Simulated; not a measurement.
# Coordination and ³³S quadrupole coupling in Sn₂S₃ under strain

Cell: a structure deposited in the COD, relaxed with PBE at fixed cell and then changed (z compressed by 3 %, ions relaxed).

```xyz
20
Lattice="8.8640 0.0000 0.0000 0.0000 3.7470 0.0000 0.0000 0.0000 13.5994" Properties=species:S:1:pos:R:3 pbc="T T T"
Sn    1.4987    0.9367   12.8976
Sn    7.3653    2.8102    0.7018
Sn    5.9307    0.9367    7.5015
Sn    2.9333    2.8102    6.0979
Sn    4.3751    2.8102   11.2789
Sn    4.4889    0.9367    2.3205
Sn    8.8071    2.8102    9.1202
Sn    0.0569    0.9367    4.4792
S     2.5850    0.9367   10.6406
S     6.2790    2.8102    2.9588
S     7.0170    0.9367    9.7585
S     1.8470    2.8102    3.8409
S     8.7257    2.8102   12.1014
S     0.1383    0.9367    1.4980
S     4.2937    2.8102    8.2977
S     4.5703    0.9367    5.3017
S     3.0361    2.8102    0.1423
S     5.8279    0.9367   13.4571
S     7.4681    2.8102    6.6574
S     1.3959    0.9367    6.9420
```

Sites (sets of like atoms) are named by element and the number of their first atom in this list.

Method: Kohn–Sham DFT, PBE, plane waves and PAW, scalar-relativistic, 420 eV cutoff, Γ-centred 4×9×3 k-points, Fermi–Dirac smearing 0.02 eV.

Q(³³S) = -69.40 mb.

**Question.** Order the S environments from the weakest to the strongest quadrupole coupling.
A. S9: 3 Sn at 2.50–2.67 Å
B. S17: 5 Sn at 2.57–3.22 Å
C. S13: 4 Sn at 2.59–2.98 Å

**Answer.** C (6.15 MHz, η = 0.53), A (9.04 MHz, η = 0.07), B (10.3 MHz, η = 0.88).

Like point charges on the first shell alone (each adding as 1/d³) would give another order (S9 < S13 < S17): the covalent part of each bond and the atoms beyond the first shell count as well.

Without spin–orbit coupling (the program notes it for Sn) the gradients can shift by some per cent, and by up to a factor of two, as the program warns. With a gap of 0.4 eV on this mesh, the gradients can still move by some per cent as the k-mesh gets denser.

Cost: the run behind this (20 atoms in its input) took 2.8 min on 4 threads of Arm Neoverse V1, with a peak memory of 2.2 GiB. Command: `dft run input.yaml --threads 4 --pin off --max-ram 8192MiB --backend cpu --events-out ev --progress --plain --runs-dir out`. The host was shared, so the time is rough. The program was a development build.
